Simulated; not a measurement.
## As₂Ru: reading a single point

```
Ru As
1.0
     5.37274    0.00000    0.00000
     0.00000    6.13673    0.00000
     0.00000    0.00000    2.97573
Ru As
2 4
Direct
  0.00000 0.00000 0.00000
  0.50000 0.50000 0.50000
  0.17067 0.36607 0.00000
  0.82933 0.63393 0.00000
  0.67067 0.13393 0.50000
  0.32933 0.86607 0.50000
```

The numbers come from plane-wave PAW DFT: PBE, no spin polarisation, 420 eV, 5×4×9 Γ-centred k points, fermi-dirac occupations (width 0.012 eV). Nothing was relaxed.

- Stress: The pressure is 8.6 GPa (compression positive), so with the atoms held at these fractions the cell would first expand. The principal stresses 6.5, 9.2, 10.2 GPa differ, so its shape would change too.
- Charges: Bader charges in e: As +0.02, Ru -0.04. In the mean As gives up most and Ru takes most.
- Formation energy: -0.36 eV an atom against the elements' usual phases (free molecules for gases, crystals otherwise, with no correction for O₂ or N₂), so it is bound against them; other compounds may still compete. Relaxing would lower it.
- Contacts: Ru–As at 2.43 Å: least valence density 0.58 e/Å³ and ELF 0.42 there. As–As at 2.46 Å: least valence density 0.57 e/Å³ and ELF 0.79 there, a shared, covalent-like contact. Both are smooth PAW fields, read partly inside the augmentation spheres.
- Band edges: Within 0.7 eV of the edges, the states project mainly on Ru d (57 %) and As p (39 %) below the gap and on Ru d (62 %) and As p (32 %) above it.
- Electronic structure: The gap is 0.51 eV, indirect (the least direct gap found is 0.87 eV). A semilocal functional usually gives too small a gap.
- Forces: The largest is on As3 (and as large on other atoms): 0.15 eV/Å, components (-0.12, -0.10, 0.00). It makes 28° with the line to a nearest neighbour, Ru1 at 2.43 Å, pointing towards it.

Origin: a known structure type with other elements, at an estimated volume, so it need not be a known compound.

Run time: the run behind this (6 atoms in its input) took 73 s on one thread (processor not recorded). The program was a development build.
